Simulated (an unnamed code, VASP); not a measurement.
## HgTe in VASP and in the unnamed code

```
CELL_PARAMETERS angstrom
0.00000 6.36000 6.36000
6.36000 0.00000 6.36000
6.36000 6.36000 0.00000
ATOMIC_POSITIONS crystal
Hg 0.00000 0.00000 0.00000
Hg 0.00000 0.00000 0.50000
Hg 0.00000 0.50000 0.00000
Hg 0.00000 0.50000 0.50000
Hg 0.50000 0.00000 0.00000
Hg 0.50000 0.00000 0.50000
Hg 0.50000 0.50000 0.00000
Hg 0.50000 0.50000 0.50000
Te 0.25000 0.25000 0.25000
Te 0.25000 0.25000 0.75000
Te 0.25000 0.75000 0.25000
Te 0.25000 0.75000 0.75000
Te 0.75000 0.25000 0.25000
Te 0.75000 0.25000 0.75000
Te 0.75000 0.75000 0.25000
Te 0.75000 0.75000 0.75000
```

Alike in both runs: task electric field gradients; functional PBE; k mesh 4 × 4 × 4; occupations fermi-dirac, width 0.05 eV; no spin polarisation.

|  | VASP | unnamed code |
| --- | --- | --- |
| version | VASP 6.6.1 | unnamed code |
| potentials or method | VASP PAW PBE potentials, release 64 (Hg, Te) | plane-wave PAW, scalar-relativistic |
| plane-wave cutoff (eV) | 520 | 420 |
| valence electrons in the cell | 144 | 288 |

```csv
,VASP,unnamed code,unnamed code less VASP
Vzz of the field gradient on the site that differs most (V/Å²),0.0,0.0,0.00
```

The functional is the same, so the differences come from potentials, cutoffs and numerics. The two sets of potentials don't hold the same shells in valence. The unnamed code warned: «gradients_without_spin_orbit».

The runs have no spin-orbit coupling, so splittings on Hg, Te are missing.

Cost of the runs:

|  | VASP | unnamed code |
| --- | --- | --- |
| wall time | not given | 134 s |
| run on | 1 core | 1 thread |
| processor | Intel Xeon Platinum 8375C (Ice Lake) | Arm Neoverse V2 |
| launch command | `mpirun -np 1 vasp_std > vasp.out` | `dft run input.yaml --threads 1 --pin off --max-ram 3072MiB --backend cpu --events-out ev --progress --plain --runs-dir out` |

Each run was timed once on a shared host, so it is rough. A run may also have computed things that aren't shown. The unnamed code was a development build.
